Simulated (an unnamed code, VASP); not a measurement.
## HC2Cl (H-CC-Cl chair bilayer, AA) in two plane-wave programs

Wanted: the spread between two codes on one cell, functional and k mesh. Of the first pair: The structure shown is the start of the unnamed-code relaxation below; VASP solves that cell, so the two are compared at the walk's first step.

Program: the unnamed code. Level of theory: plane waves, with VASP 6.6.1 beside it; PBEsol with D3(BJ). Results are calculated unless marked as measured.

## Step 1: Starting point

The cell holds 8 atoms: 2 Cl, 4 C and 2 H. Its edges and angles: a = 2.508 Å, b = 2.508 Å, c = 49.813 Å, α = 90.0°, β = 90.0°, γ = 120.0°. Vacuum lies along c.

## Step 2: unnamed code: relaxation, PBEsol with D3(BJ)

The unnamed code runs on its default PAW (the set named soft_2) files.

The two programs are compared at the cell with which this relaxation starts, whose forces are those of its first step.

File input.yaml:

```yaml
crystal:
  lattice:
    - [2.508, 0.0, 0.0]
    - [-1.254, 2.1719917127, 0.0]
    - [0.0, 0.0, 49.8133333331]
  atoms:
    - { symbol: Cl, position: [0.6666666667, 0.3333333333, 0.4055139186] }
    - { symbol: C, position: [0.6666666667, 0.3333333333, 0.4412473233] }
    - { symbol: C, position: [0.3333333333, 0.6666666667, 0.4514186296] }
    - { symbol: H, position: [0.3333333333, 0.6666666667, 0.4728988223] }
    - { symbol: Cl, position: [0.6666666667, 0.3333333333, 0.5271011777] }
    - { symbol: C, position: [0.6666666667, 0.3333333333, 0.5628345825] }
    - { symbol: C, position: [0.3333333333, 0.6666666667, 0.5730058886] }
    - { symbol: H, position: [0.3333333333, 0.6666666667, 0.5944860814] }
  periodic: [true, true, false]
kpoints:
  mp_grid: { grid: [18, 18, 1] }
hamiltonian:
  xc: pbesol
  dispersion: d3bj
scf:
  occupations: { method: fermi_dirac, width: 0.05 }
  convergence: { dr2_threshold: 1.0e-09 }
relax:
  f_tol: 0.004
  max_steps: 90
  cell: {}
output:
  write_potential: true
  write_density: true
  volumetric_format: npy
```

Command:

```
$ dft run input.yaml --threads 4 --pin off --max-ram 6144MiB --backend cpu --events-out ev --progress --plain --runs-dir out
```

Numbers of over 12 decimals in the logs are rounded to 6 here.

Output:

```text
Warning: relax.cell: scf.convergence.dr2_threshold = 1e-9 eV is looser than the 2.12270559049e-10 eV advised for a relaxation that steers and ends on the stress (1e-10 eV for each atom of the cell: 8, times the square of relax.cell.stress_2d_tol = 0.05 N/m over 19.4 Å (the atoms' height at the walk's start and 5 Å past either face), 2.576e-2 GPa, over a crystal's default 0.05). What an SCF threshold leaves in a stress goes as its square root, and in the free energy as the threshold itself, and one threshold admits the most on a small cell: [figures from the program's tests cut] Set scf.convergence.dr2_threshold to 2.12270559049e-10 eV or tighter. [rest of the remark cut]
Engine: dft, x86_64-unknown-linux-gnu
Pseudopotentials: kind: paw
Pseudopotential: Cl, paw, valence charge 7, recommended cutoff 420 eV (normal), Cl.paw
Pseudopotential: C, paw, valence charge 4, recommended cutoff 420 eV (normal), C.paw
Pseudopotential: H, paw, valence charge 1, recommended cutoff 420 eV (normal), H.paw
Functional definition: PBEsol
  exchange = pbesol_x
  correlation = pbesol_c
Crystal: 8 atoms, lattice volume = 271.351 Å³
Basis set: ecut = 420 eV, 5285 PW (Γ), exchange–correlation on 36×36×720 points (8 copies of the dense FFT grid, shifted against one another)
Bands: 24, of which v1, the nominal top of the filled ones, is band 16 counted from 1 (15 counted from 0)
Symmetry: 6 space group operations
Space group: P3m1 (ITA 156), of the structure as read, at distance tolerance 6.5e-5 Å
k-points: 37 of 324 (time reversal used)
Non-local potential: Cl, projectors of the file, l = 0: 2, l = 1: 2, l = 2: 2
Non-local potential: C, projectors of the file, l = 0: 2, l = 1: 2, l = 2: 1
Non-local potential: H, projectors of the file, l = 0: 2, l = 1: 1
PAW form: soft (Blöchl's): semilocal exchange-correlation on the pseudo side does not see the compensation charge
PAW frozen core: Cl, regenerated for the run's functional, and the local potential with it (the file was generated under x = pbe(κ = 0.804, μ = 0.219515), c = pbe(β = 0.066725))
PAW frozen core: C, regenerated for the run's functional, and the local potential with it (the file was generated under x = pbe(κ = 0.804, μ = 0.219515), c = pbe(β = 0.066725))
PAW one-centre angular grid: Cl, 110 points (default); XC on 64 Gauss nodes
PAW one-centre angular grid: C, 110 points (default); XC on 64 Gauss nodes
PAW one-centre angular grid: H, 110 points (default); XC on 64 Gauss nodes
Initial density: superposition of atomic densities (neutral atoms: chi_scale 0, normalization atom), corrected by the library's trained network
Initial wavefunctions: pseudopotential atomic-orbital guess
Functional: x = pbesol(κ = 0.804, μ = 0.123457), c = pbesol(β = 0.046)
SCF iter   1: F=—  HF=-3138.177787 eV  |F-HF|=—  |Δ(HF+E_count)|=         —  Δρ=2.64e-2  dr2=1.89e2  ethr=1.77e-3  ⟨swp⟩=17.5  Hψ=8860  notcnv=0  defer=28
preconditioner: auto → LDOS  [metal: Δε(μ)=0.054 eV  Ē_g=13.142 eV  σ=0.050 eV  W_gap=0.25  n_scr=30 (ndim 8)  ℏωp=12.8 eV  f_vac=0.741  D(μ)=2.12/eV (n_scr^D=18)  β→1.0]
SCF iter   2: F=—  HF=-3136.609307 eV  |F-HF|=—  |Δ(HF+E_count)|=    1.57e0  Δρ=1.65e-2  dr2=4.12e1  ethr=1.77e-3  ⟨swp⟩=5.1  Hψ=2597  notcnv=0  defer=63
SCF iter   3: F=—  HF=-3136.264407 eV  |F-HF|=—  |Δ(HF+E_count)|=   3.45e-1  Δρ=1.32e-2  dr2=4.77e0  ethr=1.77e-3  ⟨swp⟩=5.7  Hψ=2820  notcnv=0  defer=61
SCF iter   4: F=—  HF=-3136.055949 eV  |F-HF|=—  |Δ(HF+E_count)|=   2.08e-1  Δρ=6.75e-3  dr2=6.78e-1  ethr=1.77e-3  ⟨swp⟩=5.7  Hψ=2713  notcnv=0  defer=80
SCF iter   5: F=—  HF=-3135.959855 eV  |F-HF|=—  |Δ(HF+E_count)|=   9.61e-2  Δρ=2.37e-3  dr2=9.90e-2  ethr=1.77e-3  ⟨swp⟩=4.7  Hψ=2084  notcnv=0  defer=75
SCF iter   6: F=—  HF=-3135.953991 eV  |F-HF|=—  |Δ(HF+E_count)|=   5.86e-3  Δρ=6.60e-4  dr2=2.11e-2  ethr=3.09e-4  ⟨swp⟩=5.2  Hψ=2299  notcnv=0  defer=81
SCF iter   7: F=—  HF=-3135.953723 eV  |F-HF|=—  |Δ(HF+E_count)|=   2.69e-4  Δρ=2.51e-4  dr2=6.52e-3  ethr=6.58e-5  ⟨swp⟩=4.0  Hψ=1478  notcnv=0  defer=72
SCF iter   8: F=—  HF=-3135.953703 eV  |F-HF|=—  |Δ(HF+E_count)|=   1.92e-5  Δρ=1.11e-4  dr2=1.74e-3  ethr=2.04e-5  ⟨swp⟩=3.1  Hψ=1139  notcnv=0  defer=67
SCF iter   9: F=—  HF=-3135.953578 eV  |F-HF|=—  |Δ(HF+E_count)|=   1.25e-4  Δρ=3.80e-5  dr2=3.79e-4  ethr=5.42e-6  ⟨swp⟩=2.8  Hψ=1130  notcnv=0  defer=67
[...]
SCF 12 converged in 9 iterations: F = -3137.507604 eV  dr2 = 4.33e-10
relax step  12: F+E_penalty+E_count = -3137.50760360 eV  Δ(F+E_penalty+E_count) = +1.246e-4 eV  max|allowed force component| = 2.333e-3 eV/Å  Δτ_max = 0.0007 Å  P = +0.003 N/m  Ω = 318.351 Å³  energy of the carried Pulay correction = -1.002e-3 eV  fix = [c, alpha, beta]  reactions: c +0.000 N/m  (9 SCF iters, accepted)
iter 1 solved again at ethr=1.32e-6 eV; its pass at ethr=3.10e-3 eV (dr2=4.21e-4 eV) is discarded
SCF iter   1: F=—  HF=-3137.508111 eV  |F-HF|=—  |Δ(HF+E_count)|=         —  Δρ=3.72e-5  dr2=7.06e-5  ethr=1.32e-6  ⟨swp⟩=4.8  Hψ=11320  notcnv=0
preconditioner: auto → LDOS  [metal: Δε(μ)=0.066 eV  Ē_g=13.403 eV  σ=0.050 eV  W_gap=0.31  n_scr=28 (ndim 8)  ℏωp=11.8 eV  f_vac=0.761  D(μ)=0.57/eV (n_scr^D=8)  β→1.0]
SCF iter   2: F=—  HF=-3137.508611 eV  |F-HF|=—  |Δ(HF+E_count)|=   5.01e-4  Δρ=1.65e-5  dr2=3.88e-5  ethr=2.21e-7  ⟨swp⟩=3.1  Hψ=1345  notcnv=0  defer=6
SCF iter   3: F=—  HF=-3137.508592 eV  |F-HF|=—  |Δ(HF+E_count)|=   1.97e-5  Δρ=8.05e-6  dr2=7.32e-6  ethr=1.21e-7  ⟨swp⟩=1.4  Hψ=917  notcnv=0  defer=6
SCF iter   4: F=—  HF=-3137.508607 eV  |F-HF|=—  |Δ(HF+E_count)|=   1.57e-5  Δρ=4.86e-6  dr2=3.37e-6  ethr=2.29e-8  ⟨swp⟩=1.8  Hψ=996  notcnv=0  defer=6
SCF iter   5: F=—  HF=-3137.508628 eV  |F-HF|=—  |Δ(HF+E_count)|=   2.07e-5  Δρ=2.89e-6  dr2=1.11e-6  ethr=1.05e-8  ⟨swp⟩=1.6  Hψ=944  notcnv=0  defer=6
SCF iter   6: F=—  HF=-3137.508629 eV  |F-HF|=—  |Δ(HF+E_count)|=   9.89e-7  Δρ=1.67e-6  dr2=4.39e-7  ethr=3.48e-9  ⟨swp⟩=1.8  Hψ=991  notcnv=0  defer=6
SCF iter   7: F=—  HF=-3137.508630 eV  |F-HF|=—  |Δ(HF+E_count)|=   1.10e-6  Δρ=1.36e-6  dr2=2.70e-7  ethr=1.37e-9  ⟨swp⟩=1.5  Hψ=914  notcnv=0  defer=6
SCF iter   8: F=—  HF=-3137.508631 eV  |F-HF|=—  |Δ(HF+E_count)|=   5.44e-7  Δρ=4.38e-7  dr2=2.24e-8  ethr=8.45e-10  ⟨swp⟩=1.3  Hψ=888  notcnv=0  defer=6
SCF iter   9: F=—  HF=-3137.508631 eV  |F-HF|=—  |Δ(HF+E_count)|=   4.97e-8  Δρ=1.37e-7  dr2=1.52e-9  ethr=7.00e-11  ⟨swp⟩=2.1  Hψ=1194  notcnv=0  defer=7
SCF iter  10: F=-3137.508631 eV  HF=-3137.508631 eV  |F-HF|=1.66e-9  |Δ(HF+E_count)|=   3.45e-8  Δρ=5.90e-8  dr2=2.57e-11  ethr=3.13e-12  ⟨swp⟩=17.4  Hψ=7644  notcnv=0
SCF 13 converged in 10 iterations: F = -3137.508631 eV  dr2 = 2.57e-11
relax step  13: F+E_penalty+E_count = -3137.50863069 eV  Δ(F+E_penalty+E_count) = -1.027e-3 eV  max|allowed force component| = 2.123e-3 eV/Å  Δτ_max = 0.0000 Å  P = +0.011 N/m  Ω = 318.351 Å³  fix = [c, alpha, beta]  reactions: c +0.000 N/m  stress off target by 1.06e-2 N/m on what of the cell is left free  SCF on the basis re-selected at this cell (its energy is not comparable with the rows above)  (10 SCF iters)
basis re-selected at this cell: Δ(F+E_penalty+E_count) = -1.027e-3 eV, ΔP = +0.007 N/m vs the last step (what re-selecting the basis moved, of the pressure what is left beyond the Pulay correction that the steps carried, after the strain that the cell walked since its last selection, with what the two solves' SCF thresholds leave and, on support functions, any second-order correction that the steps lacked; it is no m [...]
WARN: The output density's exchange-correlation potential varies sharply where the density is thin. Do not read a vacuum level from v_tot or v_xc, or from such a field of the output density. On a cell that repeats whose density bears no net charge and no dipole along the vacuum's axis use v_es (v_loc + v_h of the components); under efield.dipole_correction with no amplitude use v_es + v_field, which holds any externa [...]
SCF converged after 10 iterations
Free energy (F): -3137.508631 eV
Harris-Foulkes:  -3137.508631 eV  (|F-HF|=1.66e-9)
Internal energy: -3137.503916 eV  (E = F + TS)
E sigma→0 (E₀):  -3137.506273 eV
Entropy (-TS):   -0.004715 eV (-0.589 meV/atom)
Fermi energy:    -2.564786 eV
--- Per-component energies (eV) ---
  E_band       = -395.343665
  E_kinetic    = 708.591229
  E_local      = -131696.974780  (includes V_loc(G=0)·N_el)
  E_nonlocal   = 166.728871
  E_hartree    = 65475.339045
  E_xc         = -420.620054
  E_vxc        = -503.479216  (∫ρ·V_xc dr)
  E_paw        = -1664.358081  (= ΣΔE_a)
  E_vpaw       = -20.885583  (= ΣTr[D̂ρ^β])
  E_aug_tail   = -0.002440  (compensation charges beyond the density's cutoff)
  E_ewald      = 64294.269159
  E_disp       = -0.718131  (pairwise vdW)
  E_core_change = 0.241266  (= ΣΔE_core)
  E_smearing   = -0.004715  (= −TS)
  E_closure    = 0.000000  (closes the sum)
  Σ components = -3137.508631   (vs F -3137.508631, Δ=0.00e0)
--- Forces (eV/Å), atoms counted from 1 ---
  atom   1  Cl     0.00000000    -0.00000000     0.00182118
  atom   2  C      0.00000000     0.00000000     0.00112246
  atom   3  C      0.00000000    -0.00000000    -0.00212371
  atom   4  H      0.00000000     0.00000000    -0.00084470
  atom   5  Cl     0.00000000    -0.00000000    -0.00088122
  atom   6  C      0.00000000     0.00000000     0.00036432
  atom   7  C      0.00000000    -0.00000000     0.00168662
  atom   8  H      0.00000000     0.00000000    -0.00115096
  max |Σ_I F_I| component: 6.00e-6 eV/Å
--- 2D stress c σ (N/m, compression-positive) ---
        0.010565      -0.000000      -0.000000
       -0.000000       0.010565       0.000000
       -0.000000       0.000000       0.000000
  P = ½ c Tr σ = 0.0106 N/m
--- Band table (eV; the first three rows and the last of 37) ---
  k-point 0: bands = [... 12 lower, -3.3878, -3.3878, -2.6915, -2.4866, -2.4866, -1.4981, -0.9011, -0.5638, ... 4 higher]
  k-point 1: bands = [... 12 lower, -3.7064, -3.4448, -2.8049, -2.6146, -2.5429, -1.4244, -0.8237, -0.4808, ... 4 higher]
  k-point 2: bands = [... 12 lower, -4.5126, -3.6124, -3.6005, -2.7088, -2.3935, -1.2589, -0.6188, -0.3210, ... 4 higher]
  k-point 36: bands = [... 12 lower, -9.2593, -8.5850, -8.3134, -7.5718, -0.2352, 0.8768, 1.1665, 2.1915, ... 4 higher]
  the weakly bound empty levels are not read free of the cell's end (no_gap_told)
--- Relaxed structure (11 steps of the walk, 11 accepted, 2 SCFs on fresh bases) ---
  F+E_penalty+E_count = -3137.50863069 eV   max|allowed force component| = 2.123e-3 eV/Å   (the final SCF, on the basis selected at the relaxed cell)
  cell:  # Å, volume = 318.3510 Å³
    - [2.716533, 0, 0]
    - [-1.358267, 2.352587, 0]
    - [0, 0, 49.8133333331]
  atoms:
    - { symbol: Cl, position: [0.666667, 0.333333, 0.412190] }
    - { symbol: C, position: [0.666667, 0.333333, 0.447589] }
    - { symbol: C, position: [0.333333, 0.666667, 0.456825] }
    - { symbol: H, position: [0.333333, 0.666667, 0.479110] }
    - { symbol: Cl, position: [0.666667, 0.333333, 0.521429] }
    - { symbol: C, position: [0.666667, 0.333333, 0.556871] }
    - { symbol: C, position: [0.333333, 0.666667, 0.566089] }
    - { symbol: H, position: [0.333333, 0.666667, 0.588403] }
```

It took 33 s on 4 threads of AMD EPYC 9R45 (Zen 5), shared host; peak memory 0.82 GiB.

[end of part 1 of 2]

[Lines on the potential files, build, host, timing and source positions are cut from VASP's logs without a mark.]

[Logs are printed without paths, hosts, clocks, repeated set-up lines and the standing remarks that a program may print on its own settings, such as how far it seeks lower states.]

[Hosts, paths, dates, database ids (printed as entryN), source tags and the programs' standing remarks are cut or masked in the printed files.]

[VASP runs that did not converge can be left out without a line of their own.]
